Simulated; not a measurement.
## Two states of Na₂TiSb₂O

```
Sb Na Ti O
1.0
     0.00105    4.15190    0.00181
     4.16686    0.00105   -0.00256
     2.08906    2.07287   -8.29513
Sb Na Ti O
2 2 1 1
Cartesian
  2.0585 1.9411 -6.1428
  4.2205 3.9723 -1.9403
  2.1457 2.2002 -2.9757
  4.1547 4.2253 -5.0978
  1.8938 0.1773 -0.0306
  4.3883 4.0603 -8.0673
```

Method: PBE, with U_eff = 6.05 eV on Ti d (all-electron-ortho-atomic projectors); PAW, plane waves to 420 eV, 5×5×2 (shifted by 0.5, 0.5, 0.5 steps) mesh, fermi-dirac occupations (width 0.1 eV), atoms fixed. The cell carries a charge of +1 e on a uniform background.

State A: no moments (no spin polarisation). State B: Ti5 up (collinear spin).

**Question.** Which state is lower, and how do they differ?

**Answer.** State B is lower by 15.9 meV an atom at zero smearing; in free energy at this smearing B lies -16.7 meV an atom from A.

```json
{"state": "A", "free energy (meV/atom)": "16.7", "largest moment in a small sphere (μB)": "0.00", "net moment (μB/cell)": "0.00", "gap on mesh (eV)": "metal", "pressure (GPa)": "n/a", "largest force (eV/Å)": "2.67"}
{"state": "B", "free energy (meV/atom)": "0.0", "largest moment in a small sphere (μB)": "0.47", "net moment (μB/cell)": "0.00", "gap on mesh (eV)": "metal", "pressure (GPa)": "n/a", "largest force (eV/Å)": "2.64"}
```

Origin: a cell with a point defect, so it need not be a known compound. Caveats: the k mesh is coarse if the cell is a metal; atoms or cell far from equilibrium; charged cell with a uniform background; odd electron count without spin polarisation, so a magnetic state may lie lower.

Cost: of two timed runs behind this (inputs of 6 atoms), the shorter took 85 s of wall time and the longer 2.8 min, on one thread (processor not recorded). The program was a development build.
